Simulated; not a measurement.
Equation of state of platinum, bcc

The calculation used DFT, PBE, plane waves (420 eV) with PAW, scalar-relativistic.

The cell is scaled uniformly from the relaxed one, with fractional coordinates and shape fixed. Energies are extrapolated to zero smearing, pressures are those at the given smearing. Magnetic state: spin not included.

```tsv
V (Å³/atom)	E − E₀ (meV/atom)	P (GPa)
13.950	219.0	42.75
14.584	87.9	24.78
15.218	19.5	10.84
15.852	0.0	0.02
16.486	18.2	-8.33
17.120	65.5	-14.74
17.754	135.0	-19.62
```

(1) Fit a third-order Birch-Murnaghan equation.

Results:

(1) V₀ = 15.84 Å³/atom, B₀ = 238 GPa, B₀′ = 5.4.

Run times: 7 timed runs behind this (PBE equation of state) needed 2.4 to 3.8 s of wall time each (median 2.8 s), on one thread of Intel Xeon Platinum 8259CL (Skylake/Cascade Lake). Shared hosts; development build.
